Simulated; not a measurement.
**Phonons of ThH2**

Computed with an electronic-structure code (plane waves, PAW, 500 eV cutoff): r²SCAN, scalar-relativistic, no spin polarisation, Gaussian smearing of 0.15 eV; PAW files: the program's generated set soft_2.

```
Th H
1.0
    -2.00923    2.00923    2.53318
     2.00923   -2.00923    2.53318
     2.00923    2.00923   -2.53318
Th H
1 2
Direct
  0.00000 0.00000 0.00000
  0.75000 0.25000 0.50000
  0.25000 0.75000 0.50000
```

The start was a prototype's sites filled with these elements; the Crystallography Open Database holds the compound in this structure.

Force constants come from finite displacements in a 2×2×2 supercell (the unit cell's 12×12×12 k-mesh, folded to it); the long-range dipole term is not included. Points in reciprocal vectors of this cell: Γ = (0.000, 0.000, 0.000), X = (0.000, 0.000, 0.500), P = (0.250, 0.250, 0.250), N = (0.000, 0.500, 0.000), M = (0.500, 0.500, -0.500), S = (0.407, 0.593, -0.407), S0 = (-0.407, 0.407, 0.407), R = (-0.315, 0.315, 0.500), G = (0.500, 0.500, -0.315).

**Question.** Is the structure dynamically stable along this path, and where does the spectrum end?

**Answer.** Yes: no branch is imaginary beyond numerical noise. The highest frequency is 1059 cm⁻¹, at M. Points that don't fit the supercell are interpolated.

Frequencies at the named points (cm⁻¹, imaginary ones negative):
```tsv
point	ω (cm⁻¹)
Γ	0 0 0 919 919 923 1015 1015 1050
X	93 99 138 939 947 955 969 996 1050
P	80 122 122 963 963 975 975 998 1000
N	60 83 136 925 936 953 1003 1003 1026
M	103 103 137 891 924 924 986 986 1059
S	99 112 132 901 937 943 977 984 1046
S0	99 112 132 901 937 943 977 984 1046
R	101 115 127 911 947 964 972 975 1033
G	101 115 127 911 947 964 972 975 1033
```

**Question.** What does the harmonic approximation give for the vibrational free energy, entropy and heat capacity?

**Answer.** Zero-point energy 126.7 meV/atom.
```tsv
T (K)	F_vib (meV/atom)	S (J/K per mole of atoms)	C_V (J/K per mole of atoms)
100	123.8	6.7	7.1
200	113.9	12.1	8.7
300	99.3	16.1	11.6
400	80.6	19.9	14.8
500	58.1	23.5	17.2
600	32.0	26.8	19.0
700	2.7	29.8	20.3
800	-29.7	32.6	21.3
900	-64.8	35.1	21.9
1000	-102.4	37.5	22.5
```

The highest mode, 1059 cm⁻¹, is worth 1520 K. At 300 K the heat capacity has reached 47 % of the classical limit 3R = 24.9 J/K per mole of atoms, since the stiffer modes are still partly frozen out.

The crystal is a metal or nearly so; low and unstable modes depend on mesh and smearing.

It ran for 2.3 min on 4 threads of Intel(R) Xeon(R) Platinum 8488C (Sapphire Rapids) (shared host), peak memory 4.4 GiB.

For elements this heavy, spin–orbit coupling would shift levels and gaps; it isn't included here.
